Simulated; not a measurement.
All numbers below come from DFT PBE, scalar-relativistic, plane waves, PAW. All cells share a 420 eV cutoff and Γ-centred k meshes spaced at most about 0.3 Å⁻¹ (about 0.25 or finer for metals, 2π included). Spin is collinear in cells that carry moments; the others ran without spin or lost their moments.

Temperature and zero-point effects are left out.

Two relaxed structures of Rb3CrAs2:

A. (no moments)

```
CELL_PARAMETERS angstrom
3.93173 0.00000 0.00000
-1.96586 3.40498 0.00000
0.00000 0.00000 16.53429
ATOMIC_POSITIONS crystal
Rb 0.66667 0.33333 0.00000
Rb 0.66667 0.33333 0.72311
Rb 0.66667 0.33333 0.27689
Cr 0.00000 0.00000 0.50000
As 0.33333 0.66667 0.42541
As 0.33333 0.66667 0.57459
```

B. (opposed, unequal moments (Cr +4.0, As -0.5 μB) on the magnetic atoms, averaged by element; signs in the order of the file 0 0 0 + − −)

```
CELL_PARAMETERS angstrom
5.49977 0.00000 0.00000
0.00000 5.49977 0.00000
0.00000 0.00000 7.41541
ATOMIC_POSITIONS crystal
Rb 0.50000 0.50000 0.00000
Rb 0.00000 0.00000 0.00000
Rb 0.50000 0.50000 0.50000
Cr 0.00000 0.00000 0.50000
As 0.00000 0.50000 0.31391
As 0.50000 0.00000 0.68609
```

Problem. Which form is favoured at zero pressure, and by what margin per atom?

Solution. A is lower, by 88 meV/atom. A has space group P-6m2 (No. 187), 36.9 Å³/atom and no gap on its mesh; B has space group P-4m2 (No. 115), 37.4 Å³/atom and no gap. Counting As atoms around Cr and Rb (those within 1.25 times the shortest such distance or 1.15 times the sum of covalent radii; the shortest distance is added where it is long for a bond; a slash parts the counts of unlike sites), A has Rb 3/6 from 7.4 Å, Cr 6 and B has Rb 4, Cr 4 from 3.1 Å. A holds As–As pairs (shortest 2.47 Å); in B the shortest As–As distance is 4.77 Å. Their magnetic states differ too. Even the lower one lies +0.13 eV/atom against the reference forms of the elements (uncorrected), so neither is stable at this level. In A, around Rb on a site of symmetry -6m2 lie 6 Rb at 3.93 Å and 2 Rb at 4.58 Å; around Cr lie 6 As at 2.58 Å; As has 1 As at 2.47 Å, 3 Cr at 2.58 Å and 3 Rb at 3.34 Å; 1 more site not described. In B, Rb on its first site is surrounded by 4 As at 3.60 Å and 6 Rb at 3.71–3.89 Å; Cr is surrounded by 4 As at 3.08 Å and 6 Rb at 3.71–3.89 Å; around As lie 2 Cr at 3.08 Å, 2 Rb at 3.08 Å and 4 Rb at 3.60 Å; 2 more sites not described. Both come from invented guesses. The lowest form computed is the arrangement of A with parallel moments up to 3.2 μB (P-6m2), 166 meV/atom below it.

The magnetic state reached may not be the lowest. Cells relaxed within their symmetry can be saddle points. Some candidate types were left out of the draw beforehand, so a known form may be missing.
